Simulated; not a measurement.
Level of theory: DFT PBE, scalar-relativistic, plane waves, PAW. All cells share a 420 eV cutoff and Γ-centred k meshes spaced at most about 0.3 Å⁻¹ (about 0.25 or finer for metals, 2π included). No spin polarisation.

The zero of energy is the elements' standard structures at the same level; no fitted shifts are applied.

These are static total energies at zero pressure. Only the structures computed here compete, so a lower one can exist. Weakly bound directions are ill-defined at this level, which has no dispersion term. Kohn–Sham gaps at this level usually fall short of measured ones. The reference form of Se is held partly by dispersion forces, which this level lacks.

A search for Be₂Se₃ gave 5 distinct relaxed structures. Coordination counts Se atoms around Be (those within 1.25 times the shortest such distance or 1.15 times the sum of covalent radii). Cells relaxed within their symmetry can be saddle points.

Q: Which structure of Be₂Se₃ came out lowest?

A: The one with space group P1 (No. 1), reached from: a relaxed cell, shaken at random and relaxed again. It has a = 3.709 Å, b = 3.773 Å, c = 17.163 Å, α = 87.5°, β = 89.8°, γ = 60.6°, 20.9 Å³/atom, a gap of 1.01 eV on the mesh. Around Be on its first site lie 4 Se at 2.22–2.31 Å; Be on its second site has 4 Se at 2.22–2.31 Å; Be on its third site is surrounded by 4 Se at 2.22–2.32 Å; around Se on its first site lie 3 Be at 2.25–2.31 Å and 1 Se at 2.70 Å; 6 more sites not described. Its energy over the elements is −0.426 eV/atom. Whether it is stable depends on the other phases of the system, which aren't compared here. An observed structure of this formula, if there is one, may be missing.

```cif
data_structure
_symmetry_space_group_name_H-M 'P 1'
_symmetry_Int_Tables_number 1
_cell_length_a 3.7091
_cell_length_b 3.7727
_cell_length_c 17.1630
_cell_angle_alpha 87.512
_cell_angle_beta 89.750
_cell_angle_gamma 60.562
_cell_volume 208.92
loop_
_atom_site_label
_atom_site_type_symbol
_atom_site_fract_x
_atom_site_fract_y
_atom_site_fract_z
_atom_site_occupancy
Be1 Be 0.68851 0.92034 0.64558 1
Be2 Be 0.39530 0.91799 0.14549 1
Be3 Be 0.26210 0.28544 0.85532 1
Be4 Be 0.45159 0.28143 0.35526 1
Se1 Se 0.00213 0.27723 0.60618 1
Se2 Se 0.72636 0.27491 0.10613 1
Se3 Se 0.60709 0.59903 0.89377 1
Se4 Se 0.79152 0.59503 0.39377 1
Se5 Se 0.31719 0.94683 0.74933 1
Se6 Se 0.73757 0.94308 0.24918 1
```

Q: How much higher is the Imm2 structure with 19.2 Å³/atom and coordination Be 4 (reached from: a cell proposed by chemical analogy)?

A: 30 meV/atom. It has no gap on its mesh.

Q: How much higher is the P-4m2 structure with 20.6 Å³/atom and coordination Be 4 (reached from: a cell proposed by chemical analogy)?

A: 45 meV/atom. It has no gap on its mesh. It holds Se–Se pairs (shortest 2.36 Å).

Some candidate types were left out of the draw beforehand, so a known form may be missing.
